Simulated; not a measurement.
Ba₄Ta₂O₉ — ¹⁸¹Ta nuclear quadrupole resonance

Cell: an entry of the Crystallography Open Database (COD) whose atoms were relaxed with PBE, the cell held.

Space group P6_3/m (No. 176); a = 6.1885, c = 16.1277 Å, γ = 120.00°.

```csv
site,Wyckoff,site symmetry,x,y,z
Ba1,2a,-6..,0.0000,0.0000,0.2500
Ba3,4f,3..,0.3333,0.6667,0.1311
Ba7,2b,-3..,0.0000,0.0000,0.0000
Ta,4f,3..,0.3333,0.6667,0.8427
O13,6h,m..,0.5856,0.0496,0.2500
O19,12i,1,0.7389,0.6383,0.1048
```

One atom of each set is listed.

Level of theory: DFT, r2SCAN, plane waves and PAW, scalar-relativistic, 500 eV cutoff, Γ-centred 4×4×2 k-points, Fermi–Dirac smearing 0.02 eV.

¹⁸¹Ta: I = 7/2, Q = 3170 mb (year-2017 value). Static lattice, zero field.

Question: The simulated lines lie at 97.0, 194.0, 291.0 MHz. What are |C_Q|, η and |V_zz| at Ta?

Answer: For I = 7/2 and η = 0 the lines are |C_Q|/14 times 1, 2 and 3; η shifts the lowest up most. Here |C_Q| = 1358 MHz, η = 0.00 and |V_zz| = 17.72 × 10²¹ V/m². The calculation gives V_zz positive; the lines don't show the sign. The site has 6 O at 1.91–2.16 Å.

An axis of threefold or higher order runs through Ta, so V_zz lies along it and η is zero.

The largest force is 0.4 eV/Å, so the atoms aren't at the calculated equilibrium and relaxing them would move these values. Without spin–orbit coupling the gradients at and beside Ta can be off by some per cent, at some sites by more. With these PAW files V_zz is typically within 2 to 3 % of all-electron values, but misses above 10 % occur on Ta.

The run behind this (30 atoms in its input) needed 2 min (wall time) on one thread of Intel Xeon Platinum 8259CL (Skylake/Cascade Lake). The command was `dft run input.yaml --threads 1 --pin off --max-ram 3072MiB --backend cpu --events-out ev --progress --plain --runs-dir out`. The host was shared, and the program was a development build.
